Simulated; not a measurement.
These are results of DFT PBE, scalar-relativistic, plane waves, PAW, not measurements. All cells share a 420 eV cutoff and Γ-centred k meshes spaced at most about 0.3 Å⁻¹ (about 0.25 or finer for metals, 2π included). Spin is collinear in cells that carry moments; the others ran without spin or lost their moments.

Temperature and zero-point effects are left out.

Two forms of Sr₂ZrO₃ were relaxed alike.

A. (no moments)

```cif
data_structure
_symmetry_space_group_name_H-M 'Cmmm'
_symmetry_Int_Tables_number 65
_cell_length_a 7.8740
_cell_length_b 7.9984
_cell_length_c 7.2842
_cell_angle_alpha 90.000
_cell_angle_beta 90.000
_cell_angle_gamma 90.000
_cell_volume 458.75
loop_
_atom_site_label
_atom_site_type_symbol
_atom_site_symmetry_multiplicity
_atom_site_Wyckoff_symbol
_atom_site_fract_x
_atom_site_fract_y
_atom_site_fract_z
_atom_site_occupancy
Sr1 Sr 4 h 0.27737 0.00000 0.50000 1
Zr1 Zr 2 b 0.50000 0.00000 0.00000 1
O1 O 4 l 0.50000 0.00000 0.26712 1
O2 O 2 d 0.00000 0.00000 0.50000 1
```

B. (parallel moments up to 0.2 μB)

```cif
data_structure
_symmetry_space_group_name_H-M 'R-3m:H'
_symmetry_Int_Tables_number 166
_cell_length_a 6.0364
_cell_length_b 6.0364
_cell_length_c 9.3467
_cell_angle_alpha 90.000
_cell_angle_beta 90.000
_cell_angle_gamma 120.000
_cell_volume 294.95
loop_
_atom_site_label
_atom_site_type_symbol
_atom_site_symmetry_multiplicity
_atom_site_Wyckoff_symbol
_atom_site_fract_x
_atom_site_fract_y
_atom_site_fract_z
_atom_site_occupancy
Sr1 Sr 6 c 0.33333 0.66667 0.33109 1
Zr1 Zr 3 a 0.00000 0.00000 0.00000 1
O1 O 9 d 0.16667 0.33333 0.83333 1
```

Question: Which would you expect to be lower, and how large is the difference?

Answer: B is lower, by 0.43 eV/atom. A has space group Cmmm (No. 65), 38.2 Å³/atom and no gap on its mesh; B has space group R-3m (No. 166), 16.4 Å³/atom and no gap. Counting O atoms around Sr and Zr (those within 1.25 times the shortest such distance or 1.15 times the sum of covalent radii; a plus sign parts nearer from farther groups), A has Sr 1+2, Zr 2 and B has Sr 3, Zr 6. Their magnetic states differ too, which can make part of the margin. The denser one is the lower, and pressure would at first widen the difference. Both come from invented guesses. The lowest form computed isn't among them: it has Sr and Zr ordered on rock salt sites, space group P-3m1 (No. 164), 15.1 Å³/atom and lies 0.40 eV/atom below the best shown.

The magnetic state reached may not be the lowest. Cells relaxed within their symmetry can be saddle points. Some structure types and database cells were kept out of the candidates from the start, so a known form may be missing.
